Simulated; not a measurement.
BeTe (zincblende) was relaxed with r2SCAN, strained in 3 ways (changes of length per length), its atoms relaxed again with r2SCAN, and run with r2SCAN. Spin-unpolarised throughout; all numbers are computed.

Xy shear, engineering strain (angle) +5.8 %. Input:
```yaml
crystal:
  lattice:
    - [0.082030085, 2.8286236224, 2.8286236224]
    - [2.8286236224, 0.082030085, 2.8286236224]
    - [2.9106537074, 2.9106537074, 0.0]
  atoms:
    - { symbol: Be, position: [0.003172381, 0.003172381, -0.003172381] }
    - { symbol: Te, position: [0.246827619, 0.246827619, 0.253172381] }
kpoints:
  mp_grid: { grid: [8, 8, 8] }
  band_path:
    path:
      - [0.0, 0.0, 0.0]
      - [-0.5, -0.5, 0.0]
      - [-0.375, -0.375, 0.25]
      - [-0.375, 0.0, 0.375]
      - [0.0, 0.0, 0.5]
      - [-0.5, -0.25, 0.25]
    npoints: 1
hamiltonian:
  xc: r2scan
scf:
  occupations: { method: fixed }
  n_extra_bands: 4
output:
  forces: true
  stress: true
  eigenvalues: true
  write_density: true
  write_potential: true
  elf: true
  volumetric_format: npy
```

Main results, then levels in eV from the Fermi energy at the points of the path (names of the unstrained zone, bands numbered from 0):
```
Crystal: 2 atoms, lattice volume = 45.226 Å³
Basis set: ecut = 500 eV, 1167 PW (Γ)
Symmetry: 4 space group operations
Space group: Imm2 (ITA 44)
k-points: 95 of 512 (time reversal used)
Free energy (F): -7089.064428 eV
Fermi energy:    7.323162 eV
--- Stress (GPa, compression-positive) ---
        0.215045      -3.054270       0.000000
       -3.054270       0.215045       0.000000
        0.000000       0.000000      -0.034685
  P = ⅓ Tr σ = 0.1318 GPa (1.318 kbar)
```
```tsv
point	band_6	band_7	band_8	band_9	band_10	band_11
Γ	-0.454	-0.275	0.000	3.478	3.519	4.097
X	-5.514	-3.251	-2.581	1.937	2.994	10.127
U	-5.174	-4.252	-2.190	3.233	4.851	8.305
K	-5.149	-4.171	-2.506	2.855	5.505	7.949
L	-5.940	-1.315	-1.146	3.500	4.817	5.043
W	-4.972	-3.991	-3.473	5.136	5.774	6.056
```

r2SCAN gives an indirect gap of 1.94 eV, from Γ to X; the least direct gap is 3.48 eV at Γ. The mean pressure is +0.13 GPa (compression positive), so r2SCAN would enlarge the cell's volume.

Question: Biaxial +4.62 % in x and y, z held gives these blocks instead:
```yaml
crystal:
  lattice:
    - [0.0, 2.9593060337, 2.8286236224]
    - [2.9593060337, 0.0, 2.8286236224]
    - [2.9593060337, 2.9593060337, 0.0]
  atoms:
    - { symbol: Be, position: [0.0, 0.0, 0.0] }
    - { symbol: Te, position: [0.25, 0.25, 0.25] }
output:
  forces: true
  stress: true
  eigenvalues: true
```
What comes out?

Answer:
```
Crystal: 2 atoms, lattice volume = 49.543 Å³
Basis set: ecut = 500 eV, 1259 PW (Γ)
Symmetry: 8 space group operations
Space group: I-4m2 (ITA 119)
k-points: 59 of 512 (time reversal used)
Free energy (F): -7089.013244 eV
Fermi energy:    6.051676 eV
--- Stress (GPa, compression-positive) ---
       -5.300751       0.000000       0.000000
        0.000000      -5.300751       0.000000
        0.000000       0.000000      -2.857991
  P = ⅓ Tr σ = -4.4865 GPa (-44.865 kbar)
```
```tsv
point	band_6	band_7	band_8	band_9	band_10	band_11
Γ	-0.210	-0.210	0.000	3.563	3.928	4.011
X	-4.767	-2.690	-2.690	2.258	2.722	9.821
U	-4.509	-3.585	-2.316	2.851	5.148	8.053
K	-4.671	-3.576	-2.022	3.197	5.687	7.905
L	-5.247	-1.309	-0.967	3.072	4.804	5.116
W	-4.472	-3.414	-2.944	5.243	5.689	5.785
```
The r2SCAN gap is indirect, 2.26 eV (Γ to X), below the direct gap of 3.56 eV at Γ. The mean pressure at these positions is -4.49 GPa, compression counted positive.

Uniaxial +4.02 % along x, other directions held. These blocks change:
```yaml
crystal:
  lattice:
    - [0.0, 2.8286236224, 2.8286236224]
    - [2.942334292, 0.0, 2.8286236224]
    - [2.942334292, 2.8286236224, 0.0]
  atoms:
    - { symbol: Be, position: [0.0, 0.0, 0.0] }
    - { symbol: Te, position: [0.25, 0.25, 0.25] }
kpoints:
  mp_grid: { grid: [8, 8, 8] }
  band_path:
    path:
      - [0.0, 0.0, 0.0]
      - [-0.5, -0.5, 0.0]
      - [-0.375, -0.375, 0.25]
      - [-0.375, 0.0, 0.375]
      - [0.0, 0.0, 0.5]
      - [-0.5, -0.25, 0.25]
      - [0.5, 0.0, 0.5]
    npoints: 1
output:
  forces: true
  stress: true
  eigenvalues: true
```

```
Crystal: 2 atoms, lattice volume = 47.084 Å³
Basis set: ecut = 500 eV, 1211 PW (Γ)
Symmetry: 8 space group operations
Space group: I-4m2 (ITA 119)
k-points: 59 of 512 (time reversal used)
Free energy (F): -7089.066997 eV
Fermi energy:    6.624041 eV
--- Stress (GPa, compression-positive) ---
       -3.876551       0.000000       0.000000
        0.000000      -1.309963       0.000000
        0.000000       0.000000      -1.309963
  P = ⅓ Tr σ = -2.1655 GPa (-21.655 kbar)
```
```tsv
point	band_6	band_7	band_8	band_9	band_10	band_11
Γ	-0.225	0.000	0.000	3.984	3.984	4.003
X	-5.053	-2.736	-2.665	2.307	2.881	10.052
U	-4.736	-3.785	-2.302	2.980	5.474	8.192
K	-4.736	-3.785	-2.302	2.980	5.474	8.192
L	-5.491	-1.323	-0.982	3.274	4.921	5.107
W	-4.599	-3.629	-3.101	5.307	5.732	5.791
(1/2,0,1/2)	-5.053	-2.736	-2.665	2.307	2.881	10.052
```

r2SCAN gives an indirect gap of 2.31 eV, from Γ to X; the least direct gap is 3.98 eV at Γ. With the atoms held, the mean pressure is -2.17 GPa (compression positive).

No spin-orbit coupling is included; it can move band edges with weight on the heavy atoms by tenths of an eV.

Cost: 3 timed runs behind this (r2SCAN single point; inputs of 2 atoms) needed 3.2 to 4.8 s of wall time each, on 4 threads (processor not recorded). Launch command: `dft run input.yaml --threads 4 --pin off --max-ram 3686MiB --backend cpu --events-out ev --progress --plain --runs-dir out`. The program was a development build.
